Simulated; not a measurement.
# KMgF₃: input and output

The input, for the program (plane waves, PAW):

```yaml
crystal:
  lattice:
    - [3.98791081, 0.0001413, -0.00382122]
    - [0.0001413, 3.98853215, -0.00051811]
    - [-0.00382122, -0.00051811, 3.98034053]
  atoms:
    - { symbol: K, position: [0.503632, 0.453132, 0.530447] }
    - { symbol: Mg, position: [0.99498, 0.94457, 0.967113] }
    - { symbol: F, position: [0.458793, 0.995879, 0.017265] }
    - { symbol: F, position: [0.97523, 0.461898, 0.990063] }
    - { symbol: F, position: [0.981873, 0.988234, 0.5096] }
kpoints:
  mp_grid: { grid: [5, 5, 5], shift: [0.0, 0.5, 0.0] }
magnetization:
  spin_polarized: false
scf:
  occupations: { method: fermi_dirac }
  lower_state_search: "off"
  max_iter: 200
hamiltonian:
  pseudopotentials: { kind: paw }
  xc: r2scan
basis:
  ecutwfc: 500
  fft_grid_basis: typed
output:
  forces: true
  stress: true
  eigenvalues: true
  populations: true
  elf: true
  write_potential: true
  volumetric_format: npy
  dos:
    e_range: [-12, 8]
    de: 0.05
    projected: { site_lists: { F: [F], K: [K], Mg: [Mg] } }
checkpoint:
  read: saved_state
```

Command:

```sh
dft run input.yaml --threads 1 --pin off --max-ram 2560MiB --backend cpu --events-out ev --progress --plain --runs-dir out
```

The run starts from an earlier solution of this cell. 

Excerpt of what it printed:

```
SCF iter   1: F=-5906.9847 eV  Δρ=8.39e-4  dr2=1.36e-4  dr2_τ=7.38e-4
SCF iter   2: F=-5906.9848 eV  Δρ=4.26e-4  dr2=3.05e-5  dr2_τ=3.43e-5
SCF iter   3: F=-5906.9848 eV  Δρ=1.43e-4  dr2=5.36e-6  dr2_τ=2.67e-6
SCF iter   4: F=-5906.9848 eV  Δρ=3.78e-5  dr2=5.88e-7  dr2_τ=1.65e-7
SCF iter   5: F=-5906.9848 eV  Δρ=1.28e-5  dr2=3.17e-8  dr2_τ=2.73e-8
Free energy (F): -5906.9848 eV
Harris-Foulkes:  -5906.9848 eV  (|F-HF|=7.42e-8)
Internal energy: -5906.9848 eV  (E = F + TS)
E sigma→0 (E₀):  -5906.9848 eV
Fermi energy:    6.5453 eV
--- Per-component energies (eV) ---
  E_band       = -542.7055
  E_kinetic    = 961.5221
  E_local      = -3764.9312  (includes V_loc(G=0)·N_el)
  E_nonlocal   = 326.3751
  E_hartree    = 1375.6443
  E_xc         = -402.8804
  E_vxc        = -580.2289  (∫ρ·V_xc dr)
  E_paw        = -1693.4463  (= ΣΔE_a)
  E_vpaw       = -276.5075  (= ΣTr[D̂ρ^β])
  E_aug_tail   = 0.0030  (compensation charges beyond the density's cutoff)
  E_vtau       = 39.7749  (kinetic-family band-sum trace: ∫τ·v_τ [+ j·A + Jᵃ·Aᵃ] dr)
  E_ewald      = -2708.9548
  E_core_change = -0.3166  (= ΣΔE_core)
  E_smearing   =  0.0000  (= −TS)
--- Forces (eV/Å), atoms counted from 1 ---
  atom   1  K     -0.2366     0.0991    -0.4617
  atom   2  Mg    -0.9247     0.7092     1.8164
  atom   3  F      1.2921    -0.4950    -0.1370
  atom   4  F     -0.0153     0.0786     0.1248
  atom   5  F     -0.1154    -0.3915    -1.3421
--- Stress (GPa, compression-positive) ---
        2.4961       0.1849       1.0879
        0.1849       0.6734      -0.6023
        1.0879      -0.6023       3.9420
  P = ⅓ Tr σ = 2.3705 GPa (23.705 kbar)
--- Löwdin populations: 5 sites ---
  site symbol       q [e]
     0      K      8.1672
     1     Mg      8.3082
     2      F      7.7872
     3      F      7.7866
     4      F      7.7887
  spilling = 0.0041 (of n_electrons = 40.0000)
```

Origin: a known structure type with other elements, at an estimated volume, so it need not be a known compound. Caveats: atoms or cell far from equilibrium.

Run time, from a saved density: 24 s on 1 thread of Intel(R) Xeon(R) Platinum 8259CL CPU @ 2.50GHz (Skylake/Cascade Lake), on a shared host, peak memory 0.56 GiB.
